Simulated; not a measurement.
# RbSbO$_{2}$: single run

The input file (plane waves):

```yaml
crystal:
  lattice:
    - [3.972185, 4.790959, 0.0]
    - [3.972185, -4.790959, 0.0]
    - [2.889293, 0.0, -4.641843]
  atoms:
    - { symbol: Rb, position: [0.64782, 0.35218, 0.75] }
    - { symbol: Rb, position: [0.35218, 0.64782, 0.25] }
    - { symbol: Sb, position: [0.08025, 0.91975, 0.75] }
    - { symbol: Sb, position: [0.91975, 0.08025, 0.25] }
    - { symbol: O, position: [0.7868, 0.8742, 0.7015] }
    - { symbol: O, position: [0.1258, 0.2132, 0.7985] }
    - { symbol: O, position: [0.2132, 0.1258, 0.2985] }
    - { symbol: O, position: [0.8742, 0.7868, 0.2015] }
  symmetry: { tolerance: 0.0003 }
kpoints:
  mp_grid: { grid: [3, 3, 4], shift: [0, 0, 0] }
magnetization:
  spin_polarized: false
scf:
  occupations: { method: fermi_dirac, width: 0.0829 }
  convergence: { dr2_threshold: 1.0e-06 }
hamiltonian:
  pseudopotentials: { kind: paw }
  xc: r2scan
basis:
  ecutwfc: 500
output:
  forces: true
  stress: true
  eigenvalues: true
```

Run with:

```bash
dft run input.yaml --threads 1 --pin off --max-ram 2560MiB --backend cpu --events-out ev --progress --plain --runs-dir out
```

Origin of the cell: a known structure type with other elements, at an estimated volume, so it need not be a known compound.

Output (shortened):

```
Warning: scf.convergence.dr2_threshold = 1e-6 eV is looser than this run's default, which is 1e-7 eV or tighter. The error in the forces grows as the threshold's square root, so leave the key […]
Warning: output.stress: scf.convergence.dr2_threshold = 1e-6 eV is looser than the 8e-10 eV advised for a printed stress (1e-10 eV for each atom of the cell: 8). What an SCF threshold leaves […]
Pseudopotentials: kind: paw
Pseudopotential: Rb, paw, valence charge 9, recommended cutoff 500 eV (meta_gga), Rb.paw
Pseudopotential: Sb, paw, valence charge 15, recommended cutoff 500 eV (meta_gga), Sb.paw
Pseudopotential: O, paw, valence charge 6, recommended cutoff 500 eV (meta_gga), O.paw
Functional definition: r2SCAN
  exchange = r2scan_x(k0 = k0, k1 = k1, a1 = a1)
  correlation = r2scan_c
Crystal: 8 atoms, lattice volume = 176.674 Å³
Basis set: ecut = 500 eV, 4507 PW (Γ), exchange–correlation on 192×192×160 points (64 copies of the dense FFT grid, shifted against one another)
[… 13 lines left out …]
Initial density: superposition of atomic densities (neutral atoms: chi_scale 0, normalization atom), corrected by the library's trained network
Functional: x = r2scan, c = r2scan; τ floored in thin density (d = 2e-4 eV/Å³)
SCF iter   1: F=—  HF=-21830.808972 eV  Δρ=6.24e-3  dr2=5.16e-2  dr2_τ=2.89e-1
SCF iter   2: F=—  HF=-21830.990352 eV  Δρ=3.80e-3  dr2=1.41e-2  dr2_τ=1.11e-3  defer=32
SCF iter   3: F=—  HF=-21830.991360 eV  Δρ=5.85e-4  dr2=3.69e-4  dr2_τ=8.50e-5  defer=18
SCF iter   4: F=—  HF=-21830.991382 eV  Δρ=1.40e-4  dr2=3.24e-5  dr2_τ=2.18e-6  defer=18
SCF iter   5: F=—  HF=-21830.991398 eV  Δρ=3.98e-5  dr2=3.82e-6  dr2_τ=1.62e-7  defer=18
SCF iter   6: F=-21830.991400 eV  HF=-21830.991400 eV  Δρ=1.49e-5  dr2=4.59e-7  dr2_τ=2.77e-8
SCF 1 converged in 6 iterations: F = -21830.991400 eV  dr2 = 4.59e-7
SCF converged after 6 iterations
Free energy (F): -21830.991400 eV
Harris-Foulkes:  -21830.991400 eV  (|F-HF|=1.23e-7)
Internal energy: -21830.991400 eV  (E = F + TS)
E sigma→0 (E₀):  -21830.991400 eV
Entropy (-TS):   -0.000000 eV (-0.000 meV/atom)
Fermi energy:    7.165164 eV
--- Per-component energies (eV) ---
  E_band       = -666.544573
  E_kinetic    = 1513.234030
  E_local      = -7675.946413  (includes V_loc(G=0)·N_el)
  E_nonlocal   = 1268.858785
  E_hartree    = 3176.612193
  E_xc         = -800.481693
  E_vxc        = -934.663990  (∫ρ·V_xc dr)
  E_paw        = -15121.443316  (= ΣΔE_a)
  E_vpaw       = -1249.449887  (= ΣTr[D̂ρ^β])
  E_aug_tail   = 0.004083  (compensation charges beyond the density's cutoff)
  E_vtau       = 58.169835  (kinetic-family band-sum trace: ∫τ·v_τ [+ j·A + Jᵃ·Aᵃ] dr)
  E_ewald      = -4192.419523
  E_core_change = 0.590456  (= ΣΔE_core)
  E_smearing   = -0.000000  (= −TS)
  Σ components = -21830.991400   (vs F -21830.991400, Δ=0.00e0)
--- Forces (eV/Å), atoms counted from 1 ---
  atom   1  Rb     0.000000    -0.091523     0.000000
  atom   2  Rb    -0.000000     0.091523    -0.000000
  atom   3  Sb    -0.000000     2.036618    -0.000000
  atom   4  Sb     0.000000    -2.036618     0.000000
  atom   5  O     -0.977849    -0.654389    -0.515220
  atom   6  O      0.977849    -0.654389     0.515220
  atom   7  O      0.977849     0.654389     0.515220
  atom   8  O     -0.977849     0.654389    -0.515220
  max |Σ_I F_I| component: 1.11e-16 eV/Å
--- Stress (GPa, compression-positive) ---
        4.159249      -0.000000      -1.280006
       -0.000000       2.859002      -0.000000
       -1.279986      -0.000000       3.483547
  P = ⅓ Tr σ = 3.5006 GPa (35.006 kbar)
```

Caveats: no spin-orbit coupling, though heavy elements are present; the SCF threshold is loose for forces; the SCF threshold is looser than advised for a stress.

Time: 6.7 s of wall time on 1 CPU thread(s) of a shared host, from the program's own first density.
